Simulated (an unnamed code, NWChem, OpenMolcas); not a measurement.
# Calibrating PBE/cc-pVDZ on O-containing molecules

The atomisation enthalpy at 298 K in kJ/mol of 6 O-containing molecules: x at PBE/cc-pVDZ, y from tabulated heats of molecules and atoms (Active Thermochemical Tables, CRC Handbook of Chemistry and Physics). Shapes, held fixed at every level: PBE0-D4/def2-TZVP. Flexible molecules stand in one conformer, not always the lowest. Computed values hold a harmonic thermal term (PBE0-D4/def2-TZVP) and the atoms' spin-orbit lowering. Programs: unnamed code, NWChem 7.3.0, OpenMolcas 26.06. A level may come from different programs for different species; with the same settings they agree closely.

| molecule | x (kJ/mol) | y (kJ/mol) |
| --- | --- | --- |
| C2H6O (ethanol) | 3221 | 3226 |
| C3H6O (allyl alcohol) | 3857 | 3832 |
| C3H6O (propionaldehyde) | 3933 | ? |
| C3H6O (acetone) | 3968 | 3924 |
| C3H8O (1-propanol) | 4399 | 4399 |
| C3H8O2 (dimethoxymethane) | 4784 | 4742 |

Task: Fit y = c + s·x to the known rows and predict y for C3H6O (propionaldehyde).

Result: 
1. Means of the 5 rows: x = 4045.80, y = 4024.6.
2. Σ(Δx)² = 1391683, Σ(Δx·Δy) = 1364698, so the slope is 1364698/1391683 = 0.98061.
3. Intercept: 4024.6 − (0.98061) × 4045.80 = 57.2. The largest residual of the fit is 28.
4. C3H6O (propionaldehyde): 57.2 + 0.98061 × 3933 = 3914 kJ/mol.

The tabulated heats give 3893 kJ/mol, so the prediction is off by +21 kJ/mol, within the largest residual. Uncorrected, PBE/cc-pVDZ misses it by +40 kJ/mol, and the other rows by 23 on average. The line removes about 50 % of this miss. Left out in turn, the other rows are missed by 26 kJ/mol on average, worse than no correction.

Run times: PBE0-D4/def2-TZVP vibrational analysis in the unnamed code (4 runs, 9 to 13 atoms), 63 s to 2.4 min each on 2 to 4 threads. Some hosts were shared with other jobs. The unnamed code was a development build.
